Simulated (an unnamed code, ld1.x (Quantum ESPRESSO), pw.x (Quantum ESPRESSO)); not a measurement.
## Equation-of-state test of one TM potential (Pt)

```json
{
  "Element": "platinum (Pt)",
  "Generator": "ld1.x (Quantum ESPRESSO) 7.5",
  "Type": "norm-conserving Troullier–Martins (Kleinman–Bylander form)",
  "Functional": "PBE",
  "Relativity": "scalar-relativistic",
  "Frozen core": "[Xe] 4f14",
  "Valence charge": "10",
  "Reference configuration": "5d9 6s0.75 6p0.25",
  "Partial waves": "6s (bound): rc 2.00 bohr; 6p (bound): rc 2.75 bohr; 5d (bound): rc 1.80 bohr",
  "Local potential": "the d channel",
  "Core correction": "none"
}
```

Crystal test: bcc Pt in pw.x 7.5, no spin, 15³ k-points, Fermi–Dirac smearing 0.01 Ry, cutoffs 60/240 Ry. The reference is all-electron LAPW (unnamed code) with the same functional, mesh and smearing; V0 and B0 come from Birch–Murnaghan fits to the pressures at five volumes. Errors are pseudo minus all-electron; Δ is the rms difference of the E(V) curves that follow from these fits, minima aligned, over ±6 % about the mean V0. Mesh and smearing are coarse, so the numbers serve the comparison and aren't converged zero-temperature values; the lattice is a test structure that the element need not adopt.

| V (Å³/atom) | P all-electron (GPa) | P pseudo (GPa) |
| --- | --- | --- |
| 15.066 | 13.63 | -48.05 |
| 15.463 | 6.17 | -53.54 |
| 15.859 | -0.19 | -58.06 |
| 16.255 | -5.60 | -61.79 |
| 16.652 | -10.19 | -64.82 |

All-electron: a0 = 3.165 Å (V0 = 15.85 Å³/atom), B0 = 235.3 GPa.

Pseudopotential: mean pressure error (GPa): -58.02. The pressure does not cross zero within the volumes sampled, so no fit is given. The largest radius (2.75 bohr) exceeds half the bond length (2.59 bohr), so the spheres overlap, which is one possible source of error among others. This is a poor potential for the solid. Note: ghost states, extra bound levels that the all-electron valence spectrum of the same l lacks: s at -61.7 eV, p at -12.5 eV. A true bound ghost makes a file unfit for plane-wave use.

Problem. At the middle volume, how do free energy and pressure move when the wave cutoff is lowered (ecutrho kept at four times it)?

Solution.

| cutoff (Ry) | shift of F (meV/atom) | shift of P (GPa) |
| --- | --- | --- |
| 27 | +1444.2 | -72.99 |
| 36 | +161.4 | -6.71 |
| 48 | +23.5 | -0.75 |

The run at the middle volume (120 k-points, 14 iterations) took about 17 s on one core of a shared host (Neoverse-V1, 32 threads, 247 GiB, load 22).
